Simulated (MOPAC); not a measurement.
## BP: one setting at a time in MOPAC

Simulated with MOPAC 23.2.5. This is a test of settings. The cell was built from a prototype and was relaxed with r2SCAN in plane waves (unnamed code). Not every such cell is a known phase. All runs are without spin polarisation.

Space group P6_3mc (No. 186), hexagonal; conventional cell a = 3.191 Å, c = 5.295 Å, 11.67 Å³ an atom. B is surrounded by 4 P at 1.96–1.98 Å; P is surrounded by 4 B at 1.96–1.98 Å.

The base run uses PM7 on a cluster of 72 atoms.

```
PM7 1SCF GRADIENTS AUX(PRECISION=6) THREADS=1
crystal as a cluster of 3x3x2 conventional cells

B -0.000000 1 1.842217 1 0.002278 1
B 1.595407 1 0.921108 1 2.649964 1
P -0.000000 1 1.842217 1 1.983486 1
P 1.595407 1 0.921108 1 4.631172 1
B -0.000000 1 1.842217 1 5.297650 1
B 1.595407 1 0.921108 1 7.945335 1
P -0.000000 1 1.842217 1 7.278858 1
P 1.595407 1 0.921108 1 9.926544 1
B -1.595407 1 4.605542 1 0.002278 1
B -0.000000 1 3.684434 1 2.649964 1
P -1.595407 1 4.605542 1 1.983486 1
P -0.000000 1 3.684434 1 4.631172 1
B -1.595407 1 4.605542 1 5.297650 1
B -0.000000 1 3.684434 1 7.945335 1
P -1.595407 1 4.605542 1 7.278858 1
P -0.000000 1 3.684434 1 9.926544 1
B -3.190813 1 7.368867 1 0.002278 1
B -1.595407 1 6.447759 1 2.649964 1
P -3.190813 1 7.368867 1 1.983486 1
P -1.595407 1 6.447759 1 4.631172 1
B -3.190813 1 7.368867 1 5.297650 1
B -1.595407 1 6.447759 1 7.945335 1
P -3.190813 1 7.368867 1 7.278858 1
[... 35 lines left out ...]
P 4.786220 1 4.605542 1 1.983486 1
P 6.381626 1 3.684434 1 4.631172 1
B 4.786220 1 4.605542 1 5.297650 1
B 6.381626 1 3.684434 1 7.945335 1
P 4.786220 1 4.605542 1 7.278858 1
P 6.381626 1 3.684434 1 9.926544 1
B 3.190813 1 7.368867 1 0.002278 1
B 4.786220 1 6.447759 1 2.649964 1
P 3.190813 1 7.368867 1 1.983486 1
P 4.786220 1 6.447759 1 4.631172 1
B 3.190813 1 7.368867 1 5.297650 1
B 4.786220 1 6.447759 1 7.945335 1
P 3.190813 1 7.368867 1 7.278858 1
P 4.786220 1 6.447759 1 9.926544 1
Tv 9.572439 1 0.000000 1 0.000000 1
Tv -4.786220 1 8.289976 1 0.000000 1
Tv 0.000000 1 0.000000 1 10.590743 1
```

Command: `mopac run.mop`. It took 18 s on 1 thread of Arm Neoverse N1, with other jobs on the host, peak memory 0.064 GiB.

It converged with a gap of 5.67 eV. MOPAC's gap is a Hartree-Fock orbital gap, usually far wider than a measured one, and its energy is the heat of formation.

Each further run moved one setting: method (Hamiltonian); SCFCRT (SCF criterion); cluster (size of the cluster in conventional cells). Changes are from the base run, which isn't itself converged in every setting; energies of another Hamiltonian, functional, basis or charge aren't compared.

```
                          setting  how it ended  gap change (eV)  energy change (meV/atom)  time (s)
                method = PM6-D3H4     converged             1.97                         –        27
                    method = MNDO     converged            -0.50                         –       5.5
                   method = MNDOD     converged             2.26                         –        30
                 method = PM6-ORG       refused                –                         –      0.06
  SCFCRT = 1e-2 (poor on purpose)     converged             0.00                       0.0        18
cluster = 1x1x1 (poor on purpose)       refused                –                         –      0.06
```

With method = PM6-ORG nothing was computed: the Hamiltonian has no parameters for an element here. SCFCRT = 1e-2 changes nothing that matters here. With cluster = 1x1x1 nothing was computed: the program stopped at its input check.

The end of the log, shortened, for method = PM6-ORG:

```
    T2 =    -4.7862200      8.2899760      0.0000000
    T3 =     0.0000000      0.0000000     10.5907430
          CARTESIAN COORDINATES
    NO.       ATOM           X           Y           Z
          DATA ARE NOT AVAILABLE FOR ELEMENT NO.  5
          Parameters for some elements are missing
           Empirical Formula: B36 P36  =    72 atoms
 *     Error and normal termination messages reported in this calculation     *
 * Parameters for some elements are missing                                   *
 * JOB ENDED NORMALLY                                                         *
 TOTAL JOB TIME:             0.01 SECONDS
 == MOPAC DONE ==
```
